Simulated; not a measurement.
# TiTe (zincblende): a single-point run

The task is a single-point run on TiTe (zincblende). The structure is shown as the input types it.

Computed with an electronic-structure code (DFT PBE, scalar-relativistic, plane waves, PAW, unless a step's input says otherwise).

1 further run of the same task is left out (set aside as unsound or not needed). Runs told in other sessions of the task aren't counted.

## (1) The starting structure

It takes space group F-43m (No. 216, cubic). The conventional cell has a = 6.379 Å, b = 6.379 Å, c = 6.379 Å, α = 90.00°, β = 90.00°, γ = 90.00°. Around Ti (site symmetry -43m) lie 4 Te at 2.76 Å. Te (site symmetry -43m) is surrounded by 4 Ti at 2.76 Å.

Structure file:

```
Ti Te
1.0
     0.00000    3.18929    3.18929
     3.18929    0.00000    3.18929
     3.18929    3.18929    0.00000
Ti Te
1 1
Cartesian
  0.0000 0.0000 0.0000
  1.5946 1.5946 1.5946
```

## (2) The run

input.yaml

```yaml
crystal:
  lattice:
    - [0.0, 3.1892853248, 3.1892853248]
    - [3.1892853248, 0.0, 3.1892853248]
    - [3.1892853248, 3.1892853248, 0.0]
  atoms:
    - { symbol: Ti, position: [0.0, 0.0, 0.0], spin: 2.0 }
    - { symbol: Te, position: [0.25, 0.25, 0.25] }
basis:
  ecutwfc: 420
  ecutrho_ratio: 4
kpoints:
  mp_grid: { grid: [10, 10, 10] }
hamiltonian:
  xc: pbe
scf:
  occupations: { method: gaussian, width: 0.05 }
  mixing: { algorithm: anderson, beta: 1.5, ndim: 1, preconditioner: none }
  max_iter: 50
output:
  forces: true
  stress: true
magnetization:
  spin_polarized: true
```

The run is started by

```
$ dft run input.yaml --threads 2 --pin off --max-ram 2662MiB --backend cpu --events-out ev --progress --plain --runs-dir out
```

What happens when this is run?

The run ended at the input check. The line that matters: «invalid value for `scf.mixing.beta`: must be finite and in (0, 1]; got 1.5»

A value lies outside the range that the key allows.

Fix: choose a value inside the allowed range.
